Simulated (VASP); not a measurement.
Wanted: the native input for a VASP 6.6.1 run.

```yaml
Task: single point
Functional: r2SCAN
Potentials_or_basis: VASP PAW PBE potentials, release 64 (Mg, Te)
Cutoff: 520 eV
k_mesh: 6 × 6 × 4
Occupations: gaussian, width 0.01 eV
Spin: no spin polarisation
Dipole_correction: no
Further_INCAR_settings: ALGO = Normal; EDIFF = 1e-06; NBANDS = 16
```

Crystal: MgTe.

```
CELL_PARAMETERS angstrom
4.86760 0.00000 0.00000
-2.43380 4.21546 0.00000
0.00000 0.00000 6.20265
ATOMIC_POSITIONS crystal
Mg 0.33333 0.66667 0.25000
Mg 0.66667 0.33333 0.75000
Te 0.66667 0.33333 0.25000
Te 0.33333 0.66667 0.75000
```

The cell was built by a generator and needn't be a form met in nature.

These files were run (other wordings do the same):

POSCAR

```
MgTe
1.0
    4.8675980137      0.0000000000      0.0000000000
   -2.4337990069      4.2154635353      0.0000000000
    0.0000000000      0.0000000000      6.2026542666
Mg Te
2 2
Direct
    0.3333333333      0.6666666667      0.2500000000
    0.6666666667      0.3333333333      0.7500000000
    0.6666666667      0.3333333333      0.2500000000
    0.3333333333      0.6666666667      0.7500000000
```

INCAR.step1

```
ALGO = Normal
EDIFF = 1E-4
ENCUT = 520
GGA = PE
ISMEAR = 0
LASPH = T
LCHARG = F
LREAL = F
LWAVE = T
NBANDS = 16
NELM = 100
PREC = Accurate
SIGMA = 0.01
```

INCAR.step2

```
ALGO = Normal
EDIFF = 1E-6
ENCUT = 520
ISIF = 2
ISMEAR = 0
ISTART = 1
LASPH = T
LCHARG = F
LMIXTAU = T
LREAL = F
LWAVE = F
METAGGA = R2SCAN
NBANDS = 16
NELM = 100
PREC = Accurate
SIGMA = 0.01
```

KPOINTS

```
k-points
0
Gamma
  6 6 4
```

Potentials or basis: VASP PAW PBE potentials, release 64 (Mg, Te).

The run is started by

```bash
$ cat potpaw_PBE.64/Mg/POTCAR potpaw_PBE.64/Te/POTCAR > POTCAR
$ cp INCAR.step1 INCAR
$ mpirun -np 1 vasp_std > vasp.out
$ cp INCAR.step2 INCAR
$ mpirun -np 1 vasp_std > vasp.out
```

Results of the run:

```json
{
 "Pressure": "-0.1 GPa",
 "Band gap on the k mesh": "1.14 eV, direct"
}
```

Caveat: the PAW data sets were made with another functional, which shifts forces and pressure a little; spin-orbit coupling is left out, which moves the levels of the heavy elements.

It took 91 s on 1 thread of Intel(R) Xeon(R) Platinum 8488C (Sapphire Rapids) (shared host), peak memory 0.27 GiB.
